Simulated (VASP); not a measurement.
# ZnF (P4_2/mmc) in VASP: relaxation of cell and atoms with PBE

Aim: the relaxation of cell and atoms of ZnF with PBE.

Everything below comes from runs of VASP 6.6.1. Logs are shortened: lines on timing, memory, paths and dates and some standing lists are left out, and cuts for length are marked.

## (1) The cell of the first run

It takes space group P4_2/mmc (No. 131, tetragonal). Conventional cell: a = 3.125 Å, b = 3.125 Å, c = 5.498 Å, α = 90.00°, β = 90.00°, γ = 90.00°. Zn (site symmetry mmm) is surrounded by 4 F at 2.08 Å. F (site symmetry -4m2) is surrounded by 4 Zn at 2.08 Å.

The cell was built by a generator and needn't be a form met in nature.

## (2) Relaxation of cell and atoms, PBE (species swapped into the PdO type (P4_2/mmc, No. 131))

Contents of INCAR:

```
PREC = Accurate
ENCUT = 600
EDIFF = 1E-7
ISMEAR = 0
SIGMA = 0.1
LREAL = False
LASPH = True
NELM = 100
ALGO = Normal
ISIF = 3
LWAVE = False
LCHARG = False
GGA = PE
IBRION = 2
NSW = 90
EDIFFG = -0.04
```

Contents of KPOINTS:

```
regular mesh
0
Gamma
  6 6 4
```

Contents of POSCAR:

```
ZnF
1.0
    3.1254981500      0.0000000000      0.0000000000
    0.0000000000      3.1254981500      0.0000000000
    0.0000000000      0.0000000000      5.4979884700
Zn F
2 2
Direct
    0.0000000000      0.5000000000      0.0000000000
    0.5000000000      0.0000000000      0.5000000000
    0.5000000000      0.5000000000      0.2500000000
    0.5000000000      0.5000000000      0.7500000000
```

Potentials or basis: VASP PAW PBE potentials, release 64 (Zn, F).

Command:

```
$ cat potpaw_PBE.64/Zn/POTCAR potpaw_PBE.64/F/POTCAR > POTCAR
$ mpirun -np 1 vasp_std > vasp.out
```

OUTCAR:

```text
PREC = Accurate
   ENCUT = 600
   EDIFF = 1E-7
   ISMEAR = 0
   LREAL = False
   LASPH = True
   NELM = 100
   ISIF = 3
   GGA = PE
   IBRION = 2
   NSW = 90
   EDIFFG = -0.04

 ion  position               nearest neighbor table
   1  0.000  0.500  0.000-   3 2.08   4 2.08   3 2.08   4 2.08
   2  0.500  0.000  0.500-   3 2.08   4 2.08   3 2.08   4 2.08
   3  0.500  0.500  0.250-   1 2.08   2 2.08   2 2.08   1 2.08
   4  0.500  0.500  0.750-   1 2.08   2 2.08   2 2.08   1 2.08

  LATTYP: Found a simple tetragonal cell.
 ALAT       =     3.1254981500
 C/A-ratio  =     1.7590758996

  Lattice vectors:

 A1 = (   3.1254981500,   0.0000000000,   0.0000000000)
 A2 = (   0.0000000000,   3.1254981500,   0.0000000000)
 A3 = (   0.0000000000,   0.0000000000,   5.4979884700)

Analysis of symmetry for initial positions (statically):
=====================================================================
 Subroutine PRICEL returns:
 Original cell was already a primitive cell.

 Routine SETGRP: Setting up the symmetry group for a
 simple tetragonal supercell.

 Subroutine GETGRP returns: Found 16 space group operations
 (whereof  8 operations were pure point group operations)
 out of a pool of 16 trial point group operations.

The static configuration has the point symmetry D_2h.
 The point group associated with its full space group is D_4h.

Analysis of symmetry for dynamics (positions and initial velocities):
=====================================================================
 Subroutine PRICEL returns:
 Original cell was already a primitive cell.

 Routine SETGRP: Setting up the symmetry group for a
 simple tetragonal supercell.

 Subroutine GETGRP returns: Found 16 space group operations
 (whereof  8 operations were pure point group operations)
 out of a pool of 16 trial point group operations.

The dynamic configuration has the point symmetry D_2h.
 The point group associated with its full space group is D_4h.

 Subroutine INISYM returns: Found 16 space group operations
 (whereof  8 operations are pure point group operations),
 and found     1 'primitive' translations

----------------------------------------------------------------------------------------

                                     Primitive cell

  volume of cell :      53.7084

  direct lattice vectors                    reciprocal lattice vectors
     3.125498150  0.000000000  0.000000000     0.319948998  0.000000000  0.000000000
     0.000000000  3.125498150  0.000000000     0.000000000  0.319948998  0.000000000
     0.000000000  0.000000000  5.497988470     0.000000000  0.000000000  0.181884703

  length of vectors
     3.125498150  3.125498150  5.497988470     0.319948998  0.319948998  0.181884703

  position of ions in fractional coordinates (direct lattice)
     0.000000000  0.500000000  0.000000000
     0.500000000  0.000000000  0.500000000
     0.500000000  0.500000000  0.250000000
     0.500000000  0.500000000  0.750000000

  ion indices of the primitive-cell ions
   primitive index   ion index
                 1           1
                 2           2
                 3           3
                 4           4

----------------------------------------------------------------------------------------

 KPOINTS: regular mesh

Automatic generation of k-mesh.
 Grid dimensions read from file:
 generate k-points for:    6    6    4

 Generating k-lattice:

  Cartesian coordinates                     Fractional coordinates (reciprocal lattice)
     0.053324833  0.000000000  0.000000000     0.166666667  0.000000000  0.000000000
     0.000000000  0.053324833  0.000000000     0.000000000  0.166666667  0.000000000
     0.000000000  0.000000000  0.045471176     0.000000000  0.000000000  0.250000000

  Length of vectors
     0.053324833  0.053324833  0.045471176

  Shift w.r.t. Gamma in fractional coordinates (k-lattice)
     0.000000000  0.000000000  0.000000000

 Subroutine IBZKPT returns following result:
 ===========================================

 Found     30 irreducible k-points:

 Following reciprocal coordinates:
            Coordinates               Weight
  0.000000  0.000000  0.000000      1.000000
  0.166667  0.000000  0.000000      4.000000
  0.333333  0.000000  0.000000      4.000000
  0.500000  0.000000  0.000000      2.000000
  0.166667  0.166667  0.000000      4.000000
  0.333333  0.166667  0.000000      8.000000
[... 16 lines left out ...]
  0.333333  0.000000  0.500000      4.000000
  0.500000  0.000000  0.500000      2.000000
 [... further k-points ...]
   k-points           NKPTS =     30   k-points in BZ     NKDIM =     30   number of bands    NBANDS=     23
   number of dos      NEDOS =    301   number of ions     NIONS =      4
   total plane-waves  NPLWV =  37632
   dimension x,y,z NGX =    28 NGY =   28 NGZ =   48
   dimension x,y,z NGXF=    56 NGYF=   56 NGZF=   96
   ions per type =               2   2
   NGX,Y,Z   is equivalent  to a cutoff of  14.89, 14.89, 14.51 a.u.
   NGXF,Y,Z  is equivalent  to a cutoff of  29.79, 29.79, 29.03 a.u.
 SYSTEM =  unknown system
   PREC   = accura    normal or accurate (medium, high low for compatibility)
   ISTART =      0    job   : 0-new  1-cont  2-samecut
   ICHARG =      2    charge: 1-file 2-atom 10-const
   ISPIN  =      1    spin polarized calculation?
   LNONCOLLINEAR =      F non collinear calculations
   LSORBIT =      F    spin-orbit coupling
   LASPH  =      T    aspherical Exc in radial PAW
   ENCUT  =  600.0 eV  44.10 Ry    6.64 a.u.   6.24  6.24 10.98*2*pi/ulx,y,z
   NELM   =    100;   NELMIN=  2; NELMDL= -5     # of ELM steps
   EDIFF  = 0.1E-06   stopping-criterion for ELM
   LREAL  =      F    real-space projection
   EDIFFG = -.4E-01   stopping-criterion for IOM
   NSW    =     90    number of steps for IOM
   IBRION =      2    ionic relax: 0-MD 1-quasi-New 2-CG
   NFREE  =      1    steps in history (QN), initial steepest desc. (CG)
   ISIF   =      3    stress and relaxation
   ISYM   =      2    0-nonsym 1-usesym 2-fastsym
   POTIM  = 0.5000    time-step for ionic-motion
   TEBEG  =    0.0;   TEEND  =   0.0 temperature during run
   PSTRESS=    0.0 pullay stress
   NELECT =      38.0000    total number of electrons
   NUPDOWN=      -1.0000    fix difference up-down
   EMIN   =  10.00;   EMAX   =-10.00  energy-range for DOS
   EFERMI =   0.00;   METHOD = LEGACY
   ISMEAR =     0;   SIGMA  =   0.10  broadening in eV -4-tet -1-fermi 0-gaus
   EFERMI_NEDOS =   21; number of points for ismear=-14 and -15
   IALGO  =     38    algorithm
   IMIX   =      4    mixing-type and parameters
     AMIX     =   0.40;   BMIX     =  1.00
     AMIX_MAG =   1.60;   BMIX_MAG =  1.00
  volume/ion in A,a.u.               =      13.43        90.61
  Fermi-wavevector in a.u.,A,eV,Ry     =   1.458776  2.756687 28.953568  2.128027
  Thomas-Fermi vector in A             =   2.575421
   LORBIT       =      0    0 simple, 1 ext, 2 COOP (PROOUT), +10 PAW based schemes
   GGA     = PE    functional components
   LHFCALC =     F    Hartree Fock is set to
   AEXX    =    0.0000 exact exchange contribution
   IVDW    =     0    specifies the selected vdW correction
   LEPSILON=     F    determine dielectric tensor
   LRPA    =     F    only Hartree local field effects (RPA)
 conjugate gradient relaxation of ions
 non-spin polarized calculation
 Gauss-broadening in eV      SIGMA  =   0.10
  energy-cutoff  :      600.00
  volume of cell :       53.71
 maximum number of plane-waves:      1808
 NGX is ok and might be reduce to    28
   NGX = 13   NGY = 13   NGZ = 21

--------------------------------------- Ionic step        1  -------------------------------------------

 number of electron      37.9999989 magnetization

 Free energy of the ion-electron system (eV)
  ---------------------------------------------------
  ext. energy  EPLUGINS =         0.00000000
  ---------------------------------------------------
  free energy    TOTEN  =        -9.92265781 eV

  energy without entropy =       -9.91490945  energy(sigma->0) =       -9.91878363

 E-fermi :   3.1853     XC(G=0): -10.4377

 val. band max:        3.1501582624   @ k =   0.1667   0.1667   0.2500
 cond. band min:       3.1911811722   @ k =   0.5000   0.3333   0.2500
 fundamental gap:      0.0410229098
 Fermi energy:         3.1853203302

 k-point     1 :       0.0000    0.0000    0.0000
  band No.  band energies     occupation
      1     -23.2391      2.00000
      2     -22.8050      2.00000
      3      -7.4709      2.00000
      4      -5.8076      2.00000
      5      -5.8076      2.00000
      6      -4.7081      2.00000
[... 15 lines left out ...]
     22      12.3256      0.00000
     23      12.7832      0.00000
[... 696 lines left out ...]
 POSITION                                       TOTAL-FORCE (eV/Angst)
 -----------------------------------------------------------------------------------
     -0.00000      1.66574      0.00000         0.000000      0.000000     -0.000000
      1.66574      0.00000      2.95143         0.000000      0.000000     -0.000000
      1.66574      1.66574      1.47571        -0.000000      0.000000      0.000000
      1.66574      1.66574      4.42714         0.000000     -0.000000     -0.000000
 -----------------------------------------------------------------------------------
    total drift:                                0.000000      0.000000      0.000000

  FREE ENERGIE OF THE ION-ELECTRON SYSTEM (eV)
  ---------------------------------------------------
  free  energy   TOTEN  =       -10.3386016170 eV

  energy  without entropy=      -10.3301455434  energy(sigma->0) =      -10.33437358

--------------------------------------- Ionic step        4  -------------------------------------------

 number of electron      38.0000003 magnetization

 Free energy of the ion-electron system (eV)
  ---------------------------------------------------
  ext. energy  EPLUGINS =         0.00000000
  ---------------------------------------------------
  free energy    TOTEN  =       -10.33971893 eV

  energy without entropy =      -10.33120406  energy(sigma->0) =      -10.33546149

 E-fermi :   1.5945     XC(G=0):  -9.4733

 val. band max:        1.5673670169   @ k =   0.5000   0.0000   0.5000
 cond. band min:       1.6499857164   @ k =   0.5000   0.0000   0.0000
 fundamental gap:      0.0826186995
 Fermi energy:         1.5944511825

 k-point     1 :       0.0000    0.0000    0.0000
  band No.  band energies     occupation
      1     -23.2888      2.00000
      2     -23.0357      2.00000
      3      -7.3314      2.00000
      4      -6.3019      2.00000
      5      -6.3019      2.00000
      6      -5.7728      2.00000
[... 15 lines left out ...]
     22      10.2724      0.00000
     23      10.3515      0.00000
[... 620 lines left out ...]
 POSITION                                       TOTAL-FORCE (eV/Angst)
 -----------------------------------------------------------------------------------
     -0.00000      1.66070      0.00000        -0.000000      0.000000     -0.000000
      1.66070      0.00000      2.94152         0.000000      0.000000     -0.000000
      1.66070      1.66070      1.47076        -0.000000      0.000000      0.000000
      1.66070      1.66070      4.41228        -0.000000      0.000000     -0.000000
 -----------------------------------------------------------------------------------
    total drift:                                0.000000      0.000000      0.000000

  FREE ENERGIE OF THE ION-ELECTRON SYSTEM (eV)
  ---------------------------------------------------
  free  energy   TOTEN  =       -10.3397189285 eV

  energy  without entropy=      -10.3312040608  energy(sigma->0) =      -10.33546149

 reached required accuracy - stopping structural energy minimisation
```

Wall time 1.8 min (1 thread of Intel Xeon Platinum 8375C at 2.90GHz (Ice Lake), shared host); peak memory 0.21 GiB.

What came out:

```
Free energy                            : -10.3397 eV
Relaxed volume                         : 16.22 Å³/atom
Relaxed cell                           : a = 3.321 Å, b = 3.321 Å, c = 5.883 Å, α = 90.00°, β = 90.00°, γ = 90.00°
Space group after relaxing (to 0.05 Å) : P4_2/mmc (No. 131)
Energy gained by relaxing              : 104.3 meV/atom
Ionic steps                            : 4
Pressure after relaxing                : 0.0 GPa
Band gap on the k mesh                 : none (metal or under the smearing width)
```

Step by step:
```tsv
step	energy change (eV)	largest force (eV/Å)	pressure (GPa)	volume (Å³)
1	0.0000	0.0000	13.94	53.71
2	-0.4106	0.0000	1.42	63.31
3	-0.4159	0.0000	-0.55	65.51
4	-0.4171	0.0000	-0.05	64.90
```

Final structure:
```
CELL_PARAMETERS angstrom
3.32140 0.00000 0.00000
0.00000 3.32140 0.00000
0.00000 0.00000 5.88304
ATOMIC_POSITIONS crystal
Zn 0.00000 0.50000 0.00000
Zn 0.50000 0.00000 0.50000
F 0.50000 0.50000 0.25000
F 0.50000 0.50000 0.75000
```

Caveat: the volume moved by over 15 % at a fixed basis, so the end points are rough.
